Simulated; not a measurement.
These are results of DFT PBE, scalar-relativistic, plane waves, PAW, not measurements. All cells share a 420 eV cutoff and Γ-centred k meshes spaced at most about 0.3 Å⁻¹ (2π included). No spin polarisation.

Temperature and zero-point effects are left out.

Two forms of In2TeBr4 were relaxed alike.

A.

```xyz
7
Lattice="0.0000 4.2995 7.6647 4.0002 0.0000 7.6647 4.0002 4.2995 0.0000" Properties=species:S:1:pos:R:3 pbc="T T T"
In    0.0000    2.1497    3.8323
In    4.0002    2.1497    3.8323
Te    4.0002    4.2995    7.6647
Br    2.0472    4.2995    5.6759
Br    2.0472    4.2995    9.6534
Br    5.9532    4.2995    9.6534
Br    5.9532    4.2995    5.6759
```

B.

```xyz
7
Lattice="6.9070 0.0000 0.0000 0.0000 4.5387 0.0000 -0.1253 0.0000 8.8074" Properties=species:S:1:pos:R:3 pbc="T T T"
In    1.8185    2.2693    1.5476
In    5.0477    2.2693    6.2928
Te    3.3098    0.0000    5.6815
Br    2.3912    0.0000    8.3725
Br    4.0372    0.0000    3.0985
Br    0.1851    2.2693    4.7757
Br    5.6904    2.2693    8.7640
```

Task: Which form is favoured at zero pressure, and by what margin per atom?

Result: B is lower, by 130 meV/atom. A has space group Fmmm (No. 69), 37.7 Å³/atom and a gap of 0.46 eV on its mesh; B has space group Pm (No. 6), 39.4 Å³/atom and a gap of 1.64 eV. Counting Br atoms around In and Te (those within 1.25 times the shortest such distance or 1.15 times the sum of covalent radii; the shortest distance is added where it is long for a bond; a slash parts the counts of unlike sites), A has In 8 from 3.4 Å, Te 4 and B has In 2/6 from 3.1 Å, Te 2. The lower one is the more open, so pressure narrows the difference. Both come from invented guesses.

Spin–orbit coupling, which can matter for Te, is left out. Kohn–Sham gaps at this level usually fall short of measured ones. The missing spin–orbit coupling can work the other way here. Cells relaxed within their symmetry can be saddle points.
